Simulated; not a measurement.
These are results of DFT PBE, scalar-relativistic, plane waves, PAW, not measurements. All cells share a 420 eV cutoff and Γ-centred k meshes spaced at most about 0.3 Å⁻¹ (about 0.25 or finer for metals, 2π included). Cells run with spin keep no moment; the others have no spin polarisation.

All energies are static (0 K, no zero-point motion).

Task: Which of these relaxed structures of MoCl is the lowest in energy?
A.

```cif
data_structure
_symmetry_space_group_name_H-M 'C2/m'
_symmetry_Int_Tables_number 12
_cell_length_a 5.4831
_cell_length_b 3.1660
_cell_length_c 9.6023
_cell_angle_alpha 90.000
_cell_angle_beta 91.065
_cell_angle_gamma 90.000
_cell_volume 166.66
loop_
_atom_site_label
_atom_site_type_symbol
_atom_site_symmetry_multiplicity
_atom_site_Wyckoff_symbol
_atom_site_fract_x
_atom_site_fract_y
_atom_site_fract_z
_atom_site_occupancy
Mo1 Mo 4 i 0.33645 0.00000 0.59755 1
Cl1 Cl 4 i 0.67575 0.00000 0.78098 1
```

B.

```cif
data_structure
_symmetry_space_group_name_H-M 'R-3m:H'
_symmetry_Int_Tables_number 166
_cell_length_a 2.9977
_cell_length_b 2.9977
_cell_length_c 30.3939
_cell_angle_alpha 90.000
_cell_angle_beta 90.000
_cell_angle_gamma 120.000
_cell_volume 236.53
loop_
_atom_site_label
_atom_site_type_symbol
_atom_site_symmetry_multiplicity
_atom_site_Wyckoff_symbol
_atom_site_fract_x
_atom_site_fract_y
_atom_site_fract_z
_atom_site_occupancy
Mo1 Mo 6 c 0.00000 0.00000 0.87275 1
Cl1 Cl 6 c 0.66667 0.33333 0.93042 1
```

C.

```cif
data_structure
_symmetry_space_group_name_H-M 'P4/nmm:1'
_symmetry_Int_Tables_number 129
_cell_length_a 2.9527
_cell_length_b 2.9527
_cell_length_c 9.1288
_cell_angle_alpha 90.000
_cell_angle_beta 90.000
_cell_angle_gamma 90.000
_cell_volume 79.59
loop_
_atom_site_label
_atom_site_type_symbol
_atom_site_symmetry_multiplicity
_atom_site_Wyckoff_symbol
_atom_site_fract_x
_atom_site_fract_y
_atom_site_fract_z
_atom_site_occupancy
Mo1 Mo 2 c 0.00000 0.50000 0.89671 1
Cl1 Cl 2 c 0.50000 0.00000 0.72247 1
```

Result: A. The next of these, B, lies 246 meV/atom higher. Forms: A C2/m; B R-3m; C P4/nmm. Counting Cl atoms around Mo (those within 1.25 times the shortest such distance or 1.15 times the sum of covalent radii): A has Mo 3; B has Mo 3; C has Mo 4. Origin: A, invented, then shaken at random and relaxed again; B and C, invented.

No dispersion correction is applied, so the spacing and binding between layers, chains or molecules are poorly described (C2/m, R-3m, P4/nmm), and this can change margins and order among such cells. Cells relaxed within their symmetry can be saddle points. Some types were kept out of the candidates beforehand, so the set may lack a known form.
